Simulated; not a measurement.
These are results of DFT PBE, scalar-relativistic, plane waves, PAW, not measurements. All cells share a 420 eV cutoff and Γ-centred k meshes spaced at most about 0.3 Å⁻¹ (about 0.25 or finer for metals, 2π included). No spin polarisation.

Each guess is relaxed in cell and atoms at zero pressure, on a coarse mesh first where it starts far from rest and then on a converged one. The steps can't lower the symmetry of the start, but it can rise. Energies are static (0 K, no zero-point motion).

Two unrelaxed guesses for LaAl2N3:

A.

```yaml
crystal:
  lattice:
    - [4.30231, 0.00000, 0.00000]
    - [0.00000, 4.30231, 0.00000]
    - [0.00000, 0.00000, 5.95616]
  atoms:
    - { symbol: La, position: [0.50000, 0.50000, 0.64162] }
    - { symbol: Al, position: [0.50000, 0.00000, 0.01562] }
    - { symbol: Al, position: [0.00000, 0.50000, 0.01562] }
    - { symbol: N, position: [0.50000, 0.00000, 0.63904] }
    - { symbol: N, position: [0.00000, 0.50000, 0.63904] }
    - { symbol: N, position: [0.00000, 0.00000, 0.67077] }
```

B.

```yaml
crystal:
  lattice:
    - [5.26133, 0.00000, 0.00000]
    - [-2.63067, 4.55645, 0.00000]
    - [0.00000, 0.00000, 3.99921]
  atoms:
    - { symbol: La, position: [0.00000, 0.00000, 0.00000] }
    - { symbol: Al, position: [0.66667, 0.33333, 0.00000] }
    - { symbol: Al, position: [0.33333, 0.66667, 0.00000] }
    - { symbol: N, position: [0.50000, 0.50000, 0.50000] }
    - { symbol: N, position: [0.50000, 0.00000, 0.50000] }
    - { symbol: N, position: [0.00000, 0.50000, 0.50000] }
```

Question: Which guess leads to the lower structure, and by how much?

Answer: B ends lower, by 198 meV/atom. A: P4mm at 18.4 Å³/atom → P4mm at 15.8 Å³/atom; B: P6/mmm at 16.0 Å³/atom → P6/mmm at 11.5 Å³/atom. Counting N atoms around Al and La (those within 1.25 times the shortest such distance or 1.15 times the sum of covalent radii; a plus sign parts nearer from farther groups), the end of A has La 4, Al 1+2 and the end of B has La 12, Al 6. End of A. Conventional cell: a = 3.860 Å, c = 6.352 Å. La has 4 N at 2.32 Å; Al is surrounded by 1 N at 1.82 Å and 2 N at 2.04 Å; around N on a site of symmetry 2mm lie 1 Al at 1.82 Å and 2 La at 2.32 Å; 1 more site not described. End of B. Conventional cell: a = 5.366 Å, c = 2.768 Å. La is surrounded by 2 La at 2.77 Å, 12 N at 3.02 Å and 6 Al at 3.10 Å; Al has 6 N at 2.08 Å, 2 Al at 2.77 Å, 3 La at 3.10 Å and 3 Al at 3.10 Å; around N lie 4 Al at 2.08 Å, 6 N at 2.68–2.77 Å and 4 La at 3.02 Å.

Ends held by symmetry can be saddle points. Neither end is the lowest form computed: that has La and Al ordered on rock salt sites, space group P-3m1 (No. 164) and lies 0.47 eV/atom below the better end. Some structure types and database cells were kept out of the candidates from the start, so a known form may be missing.
